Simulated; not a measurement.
**Energy ranking of Er₄Br structures**

Level of theory: DFT PBE, scalar-relativistic, plane waves, PAW, and for the lanthanide a 4f-in-core norm-conserving potential. Settings: cutoff 770 eV, Γ-centred meshes spaced at most about 0.3 Å⁻¹, and about 0.25 Å⁻¹ or finer for metals (2π included), Gaussian smearing. No spin polarisation.

The zero of energy is the elements' standard structures at the same level; no fitted shifts are applied. The references include crystalline Br.

Temperature and zero-point effects are left out. Larger cells and other orderings weren't all tried, so the list isn't exhaustive. The reference form of Br is held partly by dispersion forces, which this level lacks.

Invented guesses were relaxed alike, and ends that match in structure were merged. ΔE counts from the first row. Coordination counts Er atoms around Br (those within 1.25 times the shortest such distance or 1.15 times the sum of covalent radii, 1.27 where that leaves under three). The ends were matched against large subsets of the Crystallography Open Database and the Materials Project, so a missing match doesn't prove that a structure is unreported.

```json
{"#": "1", "reached from": "FeCl4 type (Cmmm)", "type and space group": "Cmmm (No. 65)", "atoms": "5", "Å³/atom": "29.9", "coordination": "Br 6", "ΔE (meV/atom)": "0", "gap on mesh (eV)": "0.00", "in databases": "no match"}
{"#": "2", "reached from": "random cell", "type and space group": "I4/mmm (No. 139)", "atoms": "5", "Å³/atom": "29.5", "coordination": "Br 6", "ΔE (meV/atom)": "68", "gap on mesh (eV)": "0.00", "in databases": "no match"}
{"#": "3", "reached from": "LuAg4 type (I4/m)", "type and space group": "I4/m (No. 87)", "atoms": "5", "Å³/atom": "30.5", "coordination": "Br 4", "ΔE (meV/atom)": "162", "gap on mesh (eV)": "0.00", "in databases": "no match"}
```

The lowest: Space group Cmmm (No. 65), orthorhombic, a = 7.967 Å, b = 10.583 Å, c = 3.544 Å. Er on a site of symmetry m2m is surrounded by 1 Br at 2.85 Å, 6 Er at 3.43–3.54 Å and 6 Er at 4.01–4.10 Å; Er on a site of symmetry 2mm has 2 Br at 2.95 Å, 7 Er at 3.26–3.54 Å and 4 Er at 4.10 Å; Br is surrounded by 6 Er at 2.85–2.95 Å and 2 Br at 3.54 Å. Its energy over the elements is −0.30 eV/atom. Whether it is stable depends on the other phases of the system, which aren't compared here. An observed structure of this formula, if there is one, may be missing.

```cif
data_structure
_symmetry_space_group_name_H-M 'P 1'
_symmetry_Int_Tables_number 1
_cell_length_a 6.6235
_cell_length_b 6.6235
_cell_length_c 3.5437
_cell_angle_alpha 90.000
_cell_angle_beta 90.000
_cell_angle_gamma 106.055
_cell_volume 149.41
loop_
_atom_site_label
_atom_site_type_symbol
_atom_site_fract_x
_atom_site_fract_y
_atom_site_fract_z
_atom_site_occupancy
Er1 Er 0.76963 0.23037 0.50000 1
Er2 Er 0.20474 0.20474 0.00000 1
Er3 Er 0.79526 0.79526 0.00000 1
Er4 Er 0.23037 0.76963 0.50000 1
Br1 Br 0.50000 0.50000 0.50000 1
```

The second: Space group I4/mmm (No. 139), tetragonal, a = 5.613 Å, c = 9.371 Å. Er on a site of symmetry mmm has 2 Br at 2.81 Å, 4 Er at 3.40 Å and 8 Er at 3.94–3.97 Å; around Er on a site of symmetry 4mm lie 1 Br at 2.77 Å, 4 Er at 3.40 Å and 9 Er at 3.84–4.06 Å; around Br lie 6 Er at 2.77–2.81 Å. Counting Er atoms around Br, the first and the second both have Br 6. Cells relaxed within their symmetry can be saddle points.

```cif
data_structure
_symmetry_space_group_name_H-M 'I4/mmm'
_symmetry_Int_Tables_number 139
_cell_length_a 5.6126
_cell_length_b 5.6126
_cell_length_c 9.3707
_cell_angle_alpha 90.000
_cell_angle_beta 90.000
_cell_angle_gamma 90.000
_cell_volume 295.19
loop_
_atom_site_label
_atom_site_type_symbol
_atom_site_symmetry_multiplicity
_atom_site_Wyckoff_symbol
_atom_site_fract_x
_atom_site_fract_y
_atom_site_fract_z
_atom_site_occupancy
Er1 Er 4 c 0.00000 0.50000 0.00000 1
Er2 Er 4 e 0.00000 0.00000 0.20475 1
Br1 Br 2 b 0.50000 0.50000 0.00000 1
```

Some structure types and database cells were kept out of the candidates from the start, so a known form may be missing.

The lanthanide is trivalent by construction, without f bands, f moments or other valences. The reference runs of the other elements, and any phases without the lanthanide, used 420 eV, which shifts energies against them by under 10 meV/atom. The lanthanide's reference is the lowest of its hcp, dhcp and fcc cells.
